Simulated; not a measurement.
Start of a relaxation of Ti₃Si₈Mo:

```yaml
crystal:
  lattice:
    - [3.33570, 0.00000, 0.00000]
    - [0.00000, 3.33570, 0.00000]
    - [0.00000, 0.00000, 16.38869]
  atoms:
    - { symbol: Ti, position: [0.00000, 0.00000, 0.25000] }
    - { symbol: Ti, position: [0.00000, 0.00000, 0.75000] }
    - { symbol: Ti, position: [0.50000, 0.50000, 0.00000] }
    - { symbol: Si, position: [0.00000, 0.00000, 0.41650] }
    - { symbol: Si, position: [0.50000, 0.50000, 0.66650] }
    - { symbol: Si, position: [0.00000, 0.00000, 0.91650] }
    - { symbol: Si, position: [0.50000, 0.50000, 0.16650] }
    - { symbol: Si, position: [0.00000, 0.00000, 0.58350] }
    - { symbol: Si, position: [0.50000, 0.50000, 0.83350] }
    - { symbol: Si, position: [0.00000, 0.00000, 0.08350] }
    - { symbol: Si, position: [0.50000, 0.50000, 0.33350] }
    - { symbol: Mo, position: [0.50000, 0.50000, 0.50000] }
```

Theory: DFT PBE, scalar-relativistic, plane waves, PAW. Cutoff 420 eV, Gaussian smearing, Γ-centred meshes. Cell and atoms relax first on a coarse mesh and then on a finer one. In between, the cell is made exact in the group found at 0.06 Å. In metals the finer mesh still leaves noise of several meV/atom or more. The steps can't lower the symmetry of their start. No spin polarisation in the relaxation; trial moments died out in a coarse test.

A guess keeps its type if space group and coordination stay and the shape of the cell changes little (axis ratios within about 15 %, angles within 6°); the volume may change.

Problem. Will the relaxed cell still be of the starting type?

Solution. It keeps its type. The symmetry stays P4/mmm (No. 123). The volume per atom shrinks by 7.2 %, from 15.2 to 14.1 Å³. The shortest distance goes from 2.72 Å (Si–Si) to 2.60 Å (Si–Si). The ratio c/a of the conventional cell changes by a factor of 1.05. Counting neighbours within 15 % of an atom's shortest distance, the start has Mo 10, Si 10, Ti 10 and the end Mo 10, Si 10, Ti 10.

The last run used a 12×12×4 mesh (in the run's order of axes) for its 12-atom cell and Gaussian smearing of 0.10 eV. Symmetry constrained the relaxation, so the result can be a saddle point.

Wall time of the runs with 12 atoms in the input, where recorded: PBE single point (2 runs), 15 to 42 s each; PBE cell relaxation (2 runs), 87 s to 7.4 min each. They ran on one thread of Intel Xeon at 2.7 GHz. Launch command: `dft run input.yaml --threads 1 --pin off --max-ram 2560MiB --backend cpu --events-out ev --progress --plain --runs-dir out`. This isn't a like-for-like benchmark. The hosts were shared, and the program was a development build.
